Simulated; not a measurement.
# SrHfO3 (perovskite): bands and what follows from them

What do the bands of SrHfO3 (perovskite) imply? The runs give effective masses.

Program: an electronic-structure code. Level of theory: DFT PBEsol with spin–orbit coupling, plane waves, PAW. These are calculated values, not measurements.

2 further runs of the same task are left out: 1 that didn't finish, 1 set aside as unsound or not needed.

## Step 1: The starting structure

The structure is cubic, space group Pm-3m (No. 221). Conventional cell: a = 4.069 Å, b = 4.069 Å, c = 4.069 Å, α = 90.00°, β = 90.00°, γ = 90.00°. Sr (site symmetry m-3m) has 12 O at 2.88 Å as nearest neighbours. Hf (site symmetry m-3m) is surrounded by 6 O at 2.03 Å. O (site symmetry 4/mmm) is surrounded by 2 Hf at 2.03 Å and 4 Sr at 2.88 Å.

As a file:

```xyz
5
Lattice="4.0690 0.0000 0.0000 0.0000 4.0690 0.0000 0.0000 0.0000 4.0690" Properties=species:S:1:pos:R:3 pbc="T T T"
Sr    0.0000    0.0000    0.0000
Hf    2.0345    2.0345    2.0345
O     0.0000    2.0345    2.0345
O     2.0345    2.0345    0.0000
O     2.0345    0.0000    2.0345
```

The cell is the measured one, not relaxed. An earlier run on this cell at PBEsol, without spin–orbit coupling gave 4.90 GPa at 13.474 Å³/atom (8×8×8 mesh), mesh gap 3.77 eV. The cell is compressed at this level.

## Step 2: Spin-orbit coupling: bands, spin texture

input.yaml

```yaml
crystal:
  lattice:
    - [4.0690007951, 0.0, 0.0]
    - [0.0, 4.0690007951, 0.0]
    - [0.0, 0.0, 4.0690007951]
  atoms:
    - { symbol: Sr, position: [0.0, 0.0, 0.0] }
    - { symbol: Hf, position: [0.5, 0.5, 0.5] }
    - { symbol: O, position: [0.0, 0.5, 0.5] }
    - { symbol: O, position: [0.5, 0.5, 0.0] }
    - { symbol: O, position: [0.5, 0.0, 0.5] }
basis:
  ecutwfc: 420
  ecutrho_ratio: 4
kpoints:
  mp_grid: { grid: [6, 6, 6] }
  band_path:
    path:
      - [[0.0, 0.0, 0.0], [0.0, 0.5, 0.0], [0.5, 0.5, 0.0], [0.0, 0.0, 0.0], [0.5, 0.5, 0.5], [0.0, 0.5, 0.0]]
      - [[0.5, 0.5, 0.5], [0.5, 0.5, 0.0]]
    npoints: 10
hamiltonian:
  xc: pbesol
scf:
  occupations: { method: gaussian, width: 0.05 }
output:
  forces: true
  stress: true
  eigenvalues: true
  populations: true
  eigenstates:
    nscf_kmesh: { grid: [8, 8, 8] }
    de_dk: true
    e_range: [-2.5, 6.266635118473]
  write_density: true
  write_potential: true
  elf: true
  volumetric_format: npy
magnetization:
  noncollinear: true
  spin_orbit: true
```

On the command line:

```
$ dft run input.yaml --threads 8 --pin off --max-ram 15360MiB --backend cpu --events-out ev --progress --plain --runs-dir out
```

The log of the run:

```text
Warning: RAYON_NUM_THREADS=8 ignored (pool sized by the plan → 8); use --threads N
Engine: dft, aarch64-unknown-linux-gnu
Pseudopotentials: kind: paw_fr
Pseudopotential: Sr, paw_fr, valence charge 10, recommended cutoff 420 eV (normal), Sr.paw#standard-fr
Pseudopotential: Hf, paw_fr, valence charge 26, recommended cutoff 420 eV (normal), Hf.paw#standard-fr
Pseudopotential: O, paw_fr, valence charge 6, recommended cutoff 420 eV (normal), O.paw#standard-fr
Functional definition: PBEsol
  exchange = pbesol_x
  correlation = pbesol_c
non-collinear run that drives no moment, with spin-orbit: no starting moment large enough to seed its density (crystal.atoms[].spin), no starting occupations that ask for one, no magnetisation constraint and no magnetic field, so the semilocal B_xc is pinned to zero
Crystal: 5 atoms, lattice volume = 67.370 Å³
Basis set: ecut = 420 eV, 1357 PW (Γ), exchange–correlation on 60×60×60 points (8 copies of the dense FFT grid, shifted against one another)
Bands: 66, of which v1, the nominal top of the filled ones, is band 54 counted from 1 (53 counted from 0)
Symmetry: 48 space group operations + 48 with time reversal
Magnetic group: BNS 221.93 (UNI 1595), of the structure as read, at distance tolerance 4.1e-5 Å
k-points: 20 of 216
Projection manifold: j_resolved (fully-relativistic pseudo-atomic orbitals)
Non-local potential: Sr, projectors of the file, l = 0: 3, l = 1: 4, l = 2: 4
Non-local potential: Hf, projectors of the file, l = 0: 3, l = 1: 4, l = 2: 4, l = 3: 6
Non-local potential: O, projectors of the file, l = 0: 2, l = 1: 4, l = 2: 2
PAW form: soft (Blöchl's): semilocal exchange-correlation on the pseudo side does not see the compensation charge
PAW frozen core: Sr, regenerated for the run's functional, and the local potential with it (the file was generated under x = pbe(κ = 0.804, μ = 0.2195149727645171), c = pbe(β = 0.06672455060314922))
PAW frozen core: Hf, regenerated for the run's functional, and the local potential with it (the file was generated under x = pbe(κ = 0.804, μ = 0.2195149727645171), c = pbe(β = 0.06672455060314922))
PAW frozen core: O, regenerated for the run's functional, and the local potential with it (the file was generated under x = pbe(κ = 0.804, μ = 0.2195149727645171), c = pbe(β = 0.06672455060314922))
PAW one-centre angular grid: Sr, 110 points (default); XC on 64 Gauss nodes
PAW one-centre angular grid: Hf, 590 points (default); XC on 64 Gauss nodes
PAW one-centre angular grid: O, 110 points (default); XC on 64 Gauss nodes
Initial density: superposition of atomic densities (chi_scale 0.1, normalization cell, long waves kept (reshape's long-wave potential 0.00 eV rms))
Initial wavefunctions: pseudopotential atomic-orbital guess
Functional: x = pbesol(κ = 0.804, μ = 0.12345679012345678), c = pbesol(β = 0.046)
SCF iter   1: F=—  HF=-20802.064783 eV  |F-HF|=—  |Δ(HF+E_count)|=         —  Δρ=9.02e-2  dr2=4.82e0  dr2_m=0.00e0 (ungated)  ethr=3.10e-3  |M|=0.00e0 ∫|m|=0.00e0 μB  |m|>n=0.0e0 m-floor=0.0e0 τ_xc=0.0e0  β_m=0.30  ⟨swp⟩=8.9  Hψ=3300  notcnv=0  defer=2
preconditioner: auto → Resta (q_TF=auto, 2.630 Å⁻¹)  ε∞=4.4  [insulator: Δε(μ)=2.019 eV  Ē_g=16.943 eV  σ=0.050 eV  W_gap=1.00  n_scr=18 (ndim 8)  ℏωp=31.3 eV  f_vac=0.000  D(μ)=0.00/eV (n_scr^D=0)  ε∞_Penn≈4.4]
spin=Noncollinear: Resta preconditioning applied to the charge; magnetization (m_x, m_y, m_z) channels mix plain (no charge-response kernel on spin).
SCF iter   2: F=—  HF=-20801.093818 eV  |F-HF|=—  |Δ(HF+E_count)|=   9.71e-1  Δρ=4.55e-2  dr2=1.25e0  dr2_m=0.00e0 (ungated)  ethr=3.10e-3  |M|=0.00e0 ∫|m|=0.00e0 μB  |m|>n=0.0e0 m-floor=0.0e0 τ_xc=0.0e0  β_m=0.41  ⟨swp⟩=2.4  Hψ=1171  notcnv=0  defer=112
SCF iter   3: F=—  HF=-20800.802488 eV  |F-HF|=—  |Δ(HF+E_count)|=   2.91e-1  Δρ=2.06e-2  dr2=2.70e-1  dr2_m=0.00e0 (ungated)  ethr=2.32e-3  |M|=0.00e0 ∫|m|=0.00e0 μB  |m|>n=0.0e0 m-floor=0.0e0 τ_xc=0.0e0  β_m=0.56  ⟨swp⟩=2.1  Hψ=887  notcnv=0  defer=116
SCF iter   4: F=—  HF=-20800.760205 eV  |F-HF|=—  |Δ(HF+E_count)|=   4.23e-2  Δρ=5.73e-3  dr2=1.22e-2  dr2_m=0.00e0 (ungated)  ethr=5.00e-4  |M|=0.00e0 ∫|m|=0.00e0 μB  |m|>n=0.0e0 m-floor=0.0e0 τ_xc=0.0e0  β_m=0.67  ⟨swp⟩=3.0  Hψ=1373  notcnv=0  defer=110
SCF iter   5: F=—  HF=-20800.768278 eV  |F-HF|=—  |Δ(HF+E_count)|=   8.07e-3  Δρ=2.08e-3  dr2=2.70e-3  dr2_m=0.00e0 (ungated)  ethr=2.26e-5  |M|=0.00e0 ∫|m|=0.00e0 μB  |m|>n=0.0e0 m-floor=0.0e0 τ_xc=0.0e0  β_m=0.68  ⟨swp⟩=2.5  Hψ=1070  notcnv=0  defer=110
SCF iter   6: F=—  HF=-20800.768017 eV  |F-HF|=—  |Δ(HF+E_count)|=   2.61e-4  Δρ=3.69e-4  dr2=8.31e-5  dr2_m=0.00e0 (ungated)  ethr=5.01e-6  |M|=0.00e0 ∫|m|=0.00e0 μB  |m|>n=0.0e0 m-floor=0.0e0 τ_xc=0.0e0  β_m=0.84  ⟨swp⟩=2.0  Hψ=1160  notcnv=0  defer=110
SCF iter   7: F=—  HF=-20800.768189 eV  |F-HF|=—  |Δ(HF+E_count)|=   1.73e-4  Δρ=1.63e-4  dr2=1.58e-5  dr2_m=0.00e0 (ungated)  ethr=1.54e-7  |M|=0.00e0 ∫|m|=0.00e0 μB  |m|>n=0.0e0 m-floor=0.0e0 τ_xc=0.0e0  β_m=0.92  ⟨swp⟩=2.0  Hψ=1129  notcnv=0  defer=110
SCF iter   8: F=—  HF=-20800.768213 eV  |F-HF|=—  |Δ(HF+E_count)|=   2.35e-5  Δρ=3.10e-5  dr2=8.02e-7  dr2_m=0.00e0 (ungated)  ethr=2.93e-8  |M|=0.00e0 ∫|m|=0.00e0 μB  |m|>n=0.0e0 m-floor=0.0e0 τ_xc=0.0e0  β_m=0.96  ⟨swp⟩=2.0  Hψ=1107  notcnv=0  defer=110
SCF iter   9: F=—  HF=-20800.768206 eV  |F-HF|=—  |Δ(HF+E_count)|=   7.11e-6  Δρ=9.34e-6  dr2=5.10e-8  dr2_m=0.00e0 (ungated)  ethr=1.48e-9  |M|=0.00e0 ∫|m|=0.00e0 μB  |m|>n=0.0e0 m-floor=0.0e0 τ_xc=0.0e0  β_m=0.98  ⟨swp⟩=2.0  Hψ=1133  notcnv=0  defer=110
SCF iter  10: F=—  HF=-20800.768206 eV  |F-HF|=—  |Δ(HF+E_count)|=   2.13e-8  Δρ=1.27e-6  dr2=8.08e-10  dr2_m=0.00e0 (ungated)  ethr=9.45e-11  |M|=0.00e0 ∫|m|=0.00e0 μB  |m|>n=0.0e0 m-floor=0.0e0 τ_xc=0.0e0  β_m=0.99  ⟨swp⟩=2.0  Hψ=1126  notcnv=0  defer=110
SCF iter  11: F=—  HF=-20800.768206 eV  |F-HF|=—  |Δ(HF+E_count)|=  5.42e-10  Δρ=2.10e-7  dr2=1.28e-11  dr2_m=0.00e0 (ungated)  ethr=1.50e-12  |M|=0.00e0 ∫|m|=0.00e0 μB  |m|>n=0.0e0 m-floor=0.0e0 τ_xc=0.0e0  β_m=0.99  ⟨swp⟩=2.0  Hψ=1100  notcnv=0  defer=110
SCF iter  12: F=—  HF=-20800.768206 eV  |F-HF|=—  |Δ(HF+E_count)|=  2.55e-11  Δρ=2.05e-7  dr2=2.16e-11  dr2_m=0.00e0 (ungated)  ethr=1.00e-12  |M|=0.00e0 ∫|m|=0.00e0 μB  |m|>n=0.0e0 m-floor=0.0e0 τ_xc=0.0e0  β_m=0.80  ⟨swp⟩=14.2  Hψ=3917  notcnv=0
SCF iter  13: F=-20800.768206 eV  HF=-20800.768206 eV  |F-HF|=7.28e-12  |Δ(HF+E_count)|=  7.28e-12  Δρ=2.25e-8  dr2=1.83e-13  dr2_m=0.00e0 (ungated)  ethr=1.00e-12  |M|=0.00e0 ∫|m|=0.00e0 μB  |m|>n=0.0e0 m-floor=0.0e0 τ_xc=0.0e0  ⟨swp⟩=4.9  Hψ=2918  notcnv=0
SCF 1 converged in 13 iterations: F = -20800.768206 eV  dr2 = 1.83e-13
NSCF: frozen V_eff on 62 k-points
NSCF: frozen V_eff on 35 k-points
SCF converged after 13 iterations
Magnetization: |M| = 0.0000 μB,  M = (+0.0000, +0.0000, +0.0000) μB
Absolute magnetization: 0.0000 μB (∫|m|)
  site 0: m = (+0.0000, +0.0000, +0.0000) μB, |m| = 0.0000 μB  (R = 1.19 Å)
  site 1: m = (+0.0000, +0.0000, +0.0000) μB, |m| = 0.0000 μB  (R = 0.84 Å)
  site 2: m = (+0.0000, +0.0000, +0.0000) μB, |m| = 0.0000 μB  (R = 0.84 Å)
  site 3: m = (+0.0000, +0.0000, +0.0000) μB, |m| = 0.0000 μB  (R = 0.84 Å)
  site 4: m = (+0.0000, +0.0000, +0.0000) μB, |m| = 0.0000 μB  (R = 0.84 Å)
Free energy (F): -20800.768206 eV
Harris-Foulkes:  -20800.768206 eV  (|F-HF|=7.28e-12)
Internal energy: -20800.768206 eV  (E = F + TS)
E sigma→0 (E₀):  -20800.768206 eV
Fermi energy:    13.161284 eV
--- Per-component energies (eV) ---
  E_band       = -96.129707
  E_kinetic    = 1197.031552
  E_local      = -8163.087193  (includes V_loc(G=0)·N_el)
  E_nonlocal   = -889.335570
  E_hartree    = 3601.360324
  E_xc         = -690.462861
  E_vxc        = -711.685401  (∫ρ·V_xc dr)
  E_paw        = -9929.289861  (= ΣΔE_a)
  E_vpaw       = 1268.218833  (= ΣTr[D̂ρ^β])
  E_aug_tail   = 0.007434  (compensation charges beyond the density's cutoff)
  E_ewald      = -5928.488800
  E_core_change = 1.496770  (= ΣΔE_core)
  E_smearing   = -0.000000  (= −TS)
  E_closure    = 0.000000  (closes the sum)
  Σ components = -20800.768206   (vs F -20800.768206, Δ=0.00e0)
--- Forces (eV/Å), atoms counted from 1 ---
  atom   1  Sr    -0.00000000     0.00000000    -0.00000000
  atom   2  Hf     0.00000000    -0.00000000     0.00000000
  atom   3  O      0.00000000     0.00000000     0.00000000
  atom   4  O      0.00000000    -0.00000000     0.00000000
  atom   5  O      0.00000000    -0.00000000    -0.00000000
  max |Σ_I F_I| component: 8.53e-29 eV/Å
--- Stress (GPa, compression-positive) ---
        4.696223       0.000000       0.000000
        0.000000       4.696223       0.000000
        0.000000       0.000000       4.696223
  P = ⅓ Tr σ = 4.6962 GPa (46.962 kbar)
--- Band table (eV; the first three rows and the last of 20) ---
  k-point 0: bands = ["-47.9205", "-47.9205", "-22.4256", "-22.4256", "-21.7213", "-21.7213", "-14.8690", "-14.8690", "-14.8690", "-14.8690", "-5.6626", "-5.6626", "-4.9535", "-4.9535", "-4.9535", "-4.9535", "-4.5053", "-4.5053", "-3.3501", "-3.3501", "-3.3501", "-3.3501", "1.3007", "1.3007", "1.3007", "1.3007", "1.3288", "1.3288", "2.9869", "2.9869", "3.0317", "3.0317", "3.0317", "3.0317", "3.0636", "3.0636", "8.8402", "8.8402", "9.5008", "9.5008", "9.5008", "9.5008", "10.2965", "10.2965", "10.2965", "10.2965", "10.3078", "10.3078", "11.0049", "11.0049", "11.3075", "11.3075", "11.3075", "11.3075", "15.0034", "15.0034", "15.0034", "15.0034", "15.2464", "15.2464", "16.0837", "16.0837", "16.3165", "16.3165", "16.3165", "16.3165"]
  k-point 1: bands = ["-47.9203", "-47.9203", "-22.4315", "-22.4315", "-21.7175", "-21.7175", "-14.9180", "-14.9180", "-14.8667", "-14.8667", "-5.6819", "-5.6819", "-4.9464", "-4.9464", "-4.8249", "-4.8249", "-4.4189", "-4.4189", "-3.3446", "-3.3446", "-3.2658", "-3.2658", "1.3005", "1.3005", "1.3117", "1.3117", "1.3296", "1.3296", "2.9947", "2.9947", "3.0342", "3.0342", "3.0387", "3.0387", "3.0645", "3.0645", "8.6650", "8.6650", "9.2719", "9.2719", "9.4247", "9.4247", "10.0043", "10.0043", "10.0271", "10.0271", "10.1017", "10.1017", "10.3316", "10.3316", "11.0175", "11.0175", "11.2381", "11.2381", "15.1887", "15.1887", "15.6918", "15.6918", "15.8727", "15.8727", "16.6253", "16.6253", "16.7423", "16.7423", "16.7679", "16.7679"]
  k-point 2: bands = ["-47.9198", "-47.9198", "-22.4434", "-22.4434", "-21.7097", "-21.7097", "-15.0119", "-15.0119", "-14.8619", "-14.8619", "-5.8283", "-5.8283", "-4.9320", "-4.9320", "-4.3875", "-4.3875", "-4.2727", "-4.2727", "-3.3337", "-3.3337", "-3.1031", "-3.1031", "1.2999", "1.2999", "1.3311", "1.3311", "1.3404", "1.3404", "3.0053", "3.0053", "3.0381", "3.0381", "3.0675", "3.0675", "3.0715", "3.0715", "7.7702", "7.7702", "9.0177", "9.0177", "9.2649", "9.2649", "9.3400", "9.3400", "9.4776", "9.4776", "9.5674", "9.5674", "9.7525", "9.7525", "10.8929", "10.8929", "11.1656", "11.1656", "15.4964", "15.4964", "17.1052", "17.1052", "17.2917", "17.2917", "17.4572", "17.4572", "17.5987", "17.5987", "18.2373", "18.2373"]
  k-point 19: bands = ["-47.9180", "-47.9180", "-22.4845", "-22.4845", "-21.6868", "-21.6868", "-15.1394", "-15.1394", "-15.1394", "-15.1394", "-4.6618", "-4.6618", "-4.4147", "-4.4147", "-3.7897", "-3.7897", "-3.7897", "-3.7897", "-3.5511", "-3.5511", "-3.5511", "-3.5511", "1.3396", "1.3396", "1.4048", "1.4048", "1.4048", "1.4048", "3.0758", "3.0758", "3.1157", "3.1157", "3.1157", "3.1157", "3.1602", "3.1602", "6.7885", "6.7885", "7.2968", "7.2968", "7.2968", "7.2968", "7.6664", "7.6664", "7.7223", "7.7223", "7.7223", "7.7223", "11.3011", "11.3011", "11.3191", "11.3191", "11.3191", "11.3191", "17.5725", "17.5725", "17.6376", "17.6376", "17.6376", "17.6376", "19.7096", "19.7096", "19.7096", "19.7096", "19.9820", "19.9820"]
--- Löwdin populations: 5 sites ---
  site symbol       q [e]
     0     Sr      8.2442
     1     Hf     24.9283
     2      O      6.8299
     3      O      6.8299
     4      O      6.8299
  spilling = 0.006254 (of n_electrons = 54.000000)
--- Fermi surface from the table of eigenstates not read: on its mesh, or on one of the eight of every second point, the electrons fill whole bands (an insulator's do; a metal wants a denser output.eigenstates.nscf_kmesh) ---
```

Wall time 21 s (8 threads of Arm Neoverse V1, shared host); peak memory 0.84 GiB.

In short: volume 13.474 Å³/atom, pressure 4.70 GPa, gap on the mesh 3.68 eV.

From the band file, the four levels under and over the Fermi level at the path's corners (eV, zero at the valence-band top):

```csv
point,filled,empty
Γ,-0.01 -0.01 -0.01 -0.01,3.68 3.68 3.68 3.68
X,-0.46 -0.46 -0.18 -0.18,4.36 4.36
M,-0.77 -0.77 -0.08 -0.08,
R,0.00 0.00 0.00 0.00,
```

Empty levels over 5.0 eV, where the set of bands solved is no longer complete, are left out.

Highest filled and lowest empty level along the path:

```csv
distance (1/Å),highest filled (eV),lowest empty (eV)
0.00,-0.01,3.68
0.15,-0.04,3.77
0.31,-0.10,3.93
0.46,-0.14,4.11
0.62,-0.17,4.29
0.77,-0.18,4.36
0.93,-0.34,4.60
1.08,-0.53,5.20
1.24,-0.37,5.92
1.39,-0.15,6.46
1.54,-0.08,6.61
1.76,-0.21,6.39
1.98,-0.50,5.70
2.20,-0.38,4.77
2.42,-0.16,3.99
2.64,-0.01,3.68
2.90,-0.38,4.19
3.17,-0.69,5.14
3.44,-0.38,6.15
3.71,-0.11,6.33
3.97,0.00,6.25
4.19,-0.07,6.34
4.41,-0.28,6.29
4.63,-0.68,5.70
4.85,-0.57,4.81
5.07,-0.18,4.36
5.14,-0.01,6.28
5.30,-0.02,6.41
5.45,-0.04,6.58
5.61,-0.07,6.67
5.76,-0.08,6.62
```

Density in a lattice plane of the grid's cell (edges 4.07 and 4.07 Å, at 0.500 of the third edge), which holds Hf and O.

Ten even steps from '0' (0.03 e/Å³) to '9' (31.52 e/Å³):
```
000000000011211000000000
000000000001110000000000
000000000000000000000000
000000000000000000000000
000000000000000000000000
000000000000000000000000
000000000012221000000000
110000000134543100000001
211000001257875210000011
221000001368986310000012
211000001257875210000011
110000000134543100000001
000000000012221000000000
000000000000000000000000
000000000000000000000000
000000000000000000000000
000000000000000000000000
000000000001110000000000
000000000011211000000000
000000000012221000000000
```
Columns run along the first of these edges and rows up along the second, over one cell in 24 and 20 even steps from the bottom left corner. Atoms in the plane (fractional): Hf at (0.50, 0.50), O at (0.00, 0.50), O at (0.50, 0.00).

ELF in the same plane.

Ten even steps from ' ' (0.02) to '@' (0.85):
```
        ..--**%%@@@@%%******%%@@@@%%**--..      
        ..::++##@@@@@@@@%%@@@@@@@@##++::..      
....      ..--++##%%@@@@@@@@@@%%##++--..      ..
----::....  ..::--==++++**++++==--::..  ....::--
****++==::..    ....::::::::::....    ..::==++**
%%%%%%**==::    ..::====++====::..    ::==**%%%%
@@@@@@%%**--....--**##%%%%%%##**--....--**%%@@@@
%%%%@@@@##==::::**%%@@@@@@@@@@%%**::::==##@@@@%%
++**%%@@%%++::--##@@@@@@@@@@@@@@##--::++%%@@%%**
--++%%@@%%++::==%%@@@@@@@@@@@@@@%%==::++%%@@%%++
++**%%@@%%++::--##@@@@@@@@@@@@@@##--::++%%@@%%**
%%%%@@@@##==::::**%%@@@@@@@@@@%%**::::==##@@@@%%
@@@@@@%%**--....--**##%%%%%%##**--....--**%%@@@@
%%%%%%**==::    ..::====++====::..    ::==**%%%%
****++==::..    ....::::::::::....    ..::==++**
----::....  ..::--==++++**++++==--::..  ....::--
....      ..--++##%%@@@@@@@@@@%%##++--..      ..
        ..::++##@@@@@@@@%%@@@@@@@@##++::..      
        ..--**%%@@@@%%******%%@@@@%%**--..      
        ::==**%%@@@@##==--==##@@@@%%**==::      
```
Columns run along the first of these edges and rows up along the second, over one cell in 24 and 20 even steps from the bottom left corner. Atoms in the plane (fractional): Hf at (0.50, 0.50), O at (0.00, 0.50), O at (0.50, 0.00).

Both are smooth fields of the valence electrons: close to the nuclei they are not physical.

Maxima of ELF outside the ion cores: 0.84 in the shell around O, 0.6 Å from O.

[end of part 1 of 2]
